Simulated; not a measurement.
All numbers below come from an electronic-structure code, DFT PBE, scalar-relativistic, plane waves, PAW, and for the lanthanide a 4f-in-core norm-conserving potential. Settings: cutoff 690 eV, Γ-centred meshes spaced at most about 0.3 Å⁻¹, and about 0.25 Å⁻¹ or finer for metals (2π included), Gaussian smearing. No spin polarisation.

All energies are static (0 K, no zero-point motion).

Two forms of TmH₂ were relaxed alike.

1.

```xyz
6
Lattice="3.5021 0.0000 0.0000 -1.7510 3.0329 0.0000 0.0000 0.0000 6.2516" Properties=species:S:1:pos:R:3 pbc="T T T"
Tm    0.0000    2.0219    1.5629
Tm    1.7510    1.0110    4.6887
H     0.0000    2.0219    3.7169
H     1.7510    1.0110    0.5911
H     0.0000    2.0219    5.6605
H     1.7510    1.0110    2.5347
```

2.

```xyz
6
Lattice="3.3958 0.0000 0.0000 0.0000 3.3958 0.0000 0.0000 0.0000 5.4373" Properties=species:S:1:pos:R:3 pbc="T T T"
Tm    0.0000    1.6979    4.0114
Tm    1.6979    0.0000    1.4259
H     0.0000    0.0000    0.0000
H     1.6979    1.6979    0.0000
H     0.0000    1.6979    1.8334
H     1.6979    0.0000    3.6038
```

**Question.** Which is lower in energy, and by how much?

**Answer.** Cell 2 is lower, by 10 meV/atom. Cell 1 has space group P6_3/mmc (No. 194), 11.1 Å³/atom and no gap on its mesh; cell 2 has the Cu2Sb type, space group P4/nmm (No. 129), 10.5 Å³/atom and no gap. Counting H atoms around Tm (those within 1.25 times the shortest such distance or 1.15 times the sum of covalent radii, 1.27 where that leaves under three; a plus sign parts nearer from farther groups), cell 1 has Tm 8 and cell 2 has Tm 5+4. The denser one is the lower, and pressure would at first widen the difference. In cell 1, Tm is surrounded by 8 H at 2.15–2.24 Å; around H lie 1 H at 1.94 Å, 4 Tm at 2.15–2.24 Å and 3 H at 2.34 Å. In cell 2, Tm has 5 H at 2.18–2.22 Å and 4 H at 2.44 Å; H on a site of symmetry -4m2 has 4 Tm at 2.22 Å and 8 H at 2.40–2.50 Å; around H on a site of symmetry 4mm lie 1 Tm at 2.18 Å, 4 Tm at 2.44 Å and 4 H at 2.50 Å. Both come from invented guesses. Shaken at random and relaxed again, cell 1 came back. Shaken at random and relaxed again, cell 2 came back. The lowest form computed isn't among them: it has the fluorite type, space group Fm-3m (No. 225), 10.9 Å³/atom, is reached from a cell as deposited in COD and lies 200 meV/atom below the best shown.

For metals, differences of a few meV/atom aren't resolved. With hydrogen, zero-point motion can shift such differences by 10 meV/atom or more. Some candidate types were left out of the draw beforehand, so a known form may be missing.

The lanthanide is trivalent by construction, without f bands, f moments or other valences.
